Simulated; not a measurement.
Input and command of a plane-wave DFT calculation:

```yaml
crystal:
  lattice:
    - [4.6715721165, 0.0, 0.0]
    - [-2.3357860583, 4.0457001285, 0.0]
    - [0.0, 0.0, 15.2570739923]
  atoms:
    - { symbol: Sr, position: [0.0, 0.0, 0.0] }
    - { symbol: Te, position: [0.6666666667, 0.3333333333, 0.125] }
    - { symbol: Sr, position: [0.3333333333, 0.6666666667, 0.25] }
    - { symbol: Te, position: [0.6666666667, 0.3333333333, 0.375] }
    - { symbol: Sr, position: [0.0, 0.0, 0.5] }
    - { symbol: Te, position: [0.3333333333, 0.6666666667, 0.625] }
    - { symbol: Sr, position: [0.6666666667, 0.3333333333, 0.75] }
    - { symbol: Te, position: [0.3333333333, 0.6666666667, 0.875] }
basis:
  ecutwfc: 420
kpoints:
  mp_grid: { grid: [9, 9, 3] }
hamiltonian:
  xc: pbesol
scf:
  occupations: { method: gaussian, width: 0.02 }
output:
  forces: true
  stress: true
  eigenvalues: true
  populations: true
  write_density: true
  write_potential: true
  elf: true
  volumetric_format: npy
relax:
  adjacent_minimum: "off"
  f_tol: 0.01
  max_steps: 45
  cell: { stress_tol: 0.05 }
```

```bash
dft run input.yaml --threads 1 --pin off --max-ram 2560MiB --backend cpu --events-out ev --progress --plain --runs-dir out
```

Processor: Intel(R) Xeon(R) Platinum 8488C (Sapphire Rapids), 1 thread, on a host shared with other jobs.

How long does it run, and how much memory does it take?

About 78 s on 1 thread of Intel(R) Xeon(R) Platinum 8488C (Sapphire Rapids) (shared host), peak memory 0.69 GiB. It solves 63 bands at 24 k points (the mesh reduced by the symmetry that the task leaves, which can be less than the crystal's) with about 5735 plane waves (on the last cell), in 24 SCF iterations over 4 ionic steps.
